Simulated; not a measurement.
A crystal relaxed with r2SCAN in a plane-wave code has space group Cm (No. 8) and a = 12.153 Å, b = 3.753 Å, c = 6.721 Å, β = 123.5°.

```json
{"atom": "Ga", "site": "2a", "x": "0.9928", "y": "0.0000", "z": "0.6398"}
{"atom": "Xx", "site": "2a", "x": "0.2891", "y": "0.0000", "z": "0.6325"}
{"atom": "N", "site": "2a", "x": "0.7861", "y": "0.0000", "z": "0.4426"}
{"atom": "N", "site": "2a", "x": "0.0470", "y": "0.0000", "z": "0.4188"}
{"atom": "Xx", "site": "2a", "x": "0.0331", "y": "0.5000", "z": "0.2199"}
{"atom": "Xx", "site": "2a", "x": "0.7586", "y": "0.0000", "z": "0.0776"}
{"atom": "N", "site": "2a", "x": "0.3163", "y": "0.0000", "z": "0.9863"}
{"atom": "N", "site": "2a", "x": "0.0271", "y": "0.5000", "z": "0.8323"}
```

The r2SCAN gap is direct at Γ: 1.42 eV. With HSE06 the gap is 2.07 eV and direct, at Γ. PBE gives a direct gap of 1.08 eV at Γ. Meshes: r2SCAN 8×8×6, HSE06 4×4×4, PBE 8×8×6.

Q: Which element is Xx?
A. La
B. Sc
C. Y
D. Lu

A: C. Xx is Y: Y3GaN4, ordered on the wurtzite lattice (Cm) with 8 atoms a cell (it has left that coordination). Ga has 4 N at 1.93–2.19 Å; Y has 5 N at 2.21–2.46 Å; N has 1 Ga at 2.10 Å and 4 Y at 2.26–2.57 Å; N has 1 Ga at 1.93 Å and 3 Y at 2.26–2.46 Å; Y has 5 N at 2.20–2.57 Å; Y has 4 N at 2.21–2.35 Å; N has 4 Y at 2.20–2.21 Å; N has 2 Ga at 2.19 Å and 3 Y at 2.35–2.57 Å.

Note: simulated data, non-magnetic, for a generated structure that need not be the stable one.

The meshes of the hybrids are coarse, so their gaps aren't converged to the digits shown.

Time and hardware: 6 timed runs behind this (inputs of 8 atoms) needed 23 s to 2.9 min of wall time each (median 99 s), on 4 threads of Arm Neoverse V2. Of these: PBE band structure, 23 s; r2SCAN single point, 41 s; PBE relaxation, 95 s; r2SCAN relaxation, 1.7 min; HSE06 single point, 2.7 min. This isn't a like-for-like benchmark. The hosts were shared, so the times are rough. The program was a development build.
